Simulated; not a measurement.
Computed with DFT PBE, scalar-relativistic, plane waves, PAW. Cutoff 420 eV, Γ-centred meshes of about 0.25 Å⁻¹ or finer for metals and 0.3 Å⁻¹ for insulators (2π included), Gaussian smearing. No spin polarisation.

Temperature and zero-point effects are left out.

Compare these two cells of Ti2SiTe2, each relaxed at this level.

A. Space group P-6m2 (No. 187), hexagonal, a = 3.690 Å, c = 10.567 Å. Ti is surrounded by 3 Si at 2.63 Å, 3 Te at 2.75 Å and 1 Ti at 3.09 Å; Si is surrounded by 6 Ti at 2.63 Å; Te has 3 Ti at 2.75 Å.

B. Space group R-3m (No. 166), trigonal, a = 3.676 Å, c = 29.497 Å. Around Ti lie 3 Si at 2.57 Å and 3 Te at 2.77 Å; around Si lie 6 Ti at 2.57 Å; Te has 3 Ti at 2.77 Å.

Question: Which is lower in energy, and by how much?

Answer: B is lower, by 53 meV/atom. A has space group P-6m2 (No. 187), 24.9 Å³/atom and no gap on its mesh; B has space group R-3m (No. 166), 23.0 Å³/atom and no gap. Both come from trial cells of a structure search.

No dispersion correction is applied, so the spacing and binding between layers, chains or molecules are poorly described (P-6m2, R-3m), and this can change margins and order among such cells. These runs have no spin–orbit coupling, which can matter for Te. Trial moments fell under 0.15 μB along the way in P-6m2 and R-3m; another start might hold them. With atoms moved at random, A (by 6 meV/atom) fell into a lower structure and B came back.

Wall time of the runs with 5 atoms in the input, where recorded: PBE single point (2 runs), 11 to 13 s each; PBE cell relaxation (2 runs), 73 s to 2.1 min each. They ran on one thread of Intel Xeon 6975P-C (Granite Rapids). The times give a sense of scale, and aren't a controlled comparison. The hosts were shared with other jobs. The program was a development build.
